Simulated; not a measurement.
Method: DFT PBE, scalar-relativistic, plane waves, PAW. All cells share a 420 eV cutoff and Γ-centred k meshes spaced about 0.3 Å⁻¹ or finer (0.25 for metals, 2π included). No spin polarisation.

Structures of Ba5HfO2, relaxed with PBE:

A.

```
Ba Hf O
1.0
     4.08385    2.35781    6.21605
    -4.08385    2.35781    6.21605
     0.00000   -4.71563    6.21605
Ba Hf O
5 1 2
Direct
  0.50000 0.50000 0.00000
  0.00000 0.50000 0.50000
  0.50000 0.00000 0.50000
  0.87477 0.87477 0.87477
  0.12524 0.12524 0.12524
  0.50000 0.50000 0.50000
  0.60639 0.60639 0.60639
  0.39361 0.39361 0.39361
```

B.

```
Ba Hf O
1.0
     3.91889    0.00000    0.00000
    -1.95945    3.39386    0.00000
     0.00000    0.00000   19.99386
Ba Hf O
5 1 2
Direct
  0.00000 0.00000 0.50000
  0.66667 0.33333 0.34382
  0.33333 0.66667 0.65617
  0.33333 0.66667 0.13623
  0.66667 0.33333 0.86377
  0.00000 0.00000 0.00000
  0.66667 0.33333 0.58612
  0.33333 0.66667 0.41388
```

C.

```
Ba Hf O
1.0
     3.78322    0.00000    0.00000
     0.00000    3.78322    0.00000
     0.00000    0.00000   19.22761
Ba Hf O
5 1 2
Cartesian
  0.0000 0.0000 0.1454
  1.8916 1.8916 3.3933
  1.8916 1.8916 15.1947
  0.0000 0.0000 6.5088
  1.8916 1.8916 10.2544
  0.0000 0.0000 12.7031
  0.0000 0.0000 4.0317
  1.8916 1.8916 0.8368
```

With PBE the energies per atom relative to A are: B +152 meV, C +164 meV.

Question: What do the differences become with r2SCAN (500 eV) at these PBE geometries?

Answer: The order stays A < B < C.

```csv
cell,group,"coarse PBE screen (meV/atom, to 10)","PBE, fine mesh (meV/atom)",r2SCAN at the PBE cell (meV/atom),r2SCAN pressure (GPa),gap PBE (eV),gap r2SCAN (eV)
A,R-3m,0,0,0,-0.1,0.00,0.00
B,P-3m1,160,152,138,-0.4,0.00,0.00
C,P4mm,180,164,171,-0.3,0.00,0.00
```

Energies count from A, gaps are read on the mesh, and pressure is positive in compression.

The k mesh leaves some 4 meV/atom of noise in the energy of each metallic cell. Spin–orbit coupling, which can matter for Hf, is left out. A magnetic state wasn't ruled out in cells without spin, among them R-3m, P-3m1, P4mm. With atoms moved at random, A (by 24 meV/atom) fell into a lower structure. B and C had no clear such test and can be saddle points.

Wall-clock times, where recorded: r2SCAN single point (3 runs, 8 atoms), 46 to 57 s each on one thread; PBE cell relaxation (3 runs, 8 atoms), 1.7 to 12 min each on one thread; PBE phonon run, 7.4 min on 3 threads. They ran on Intel Xeon 6975P-C (Granite Rapids). Launch command of the longest: `dft run input.yaml --threads 1 --pin off --max-ram 2560MiB --backend cpu --events-out ev --progress --plain --runs-dir out`. Each time covers all that its run computed. The hosts were shared, and the program was a development build.
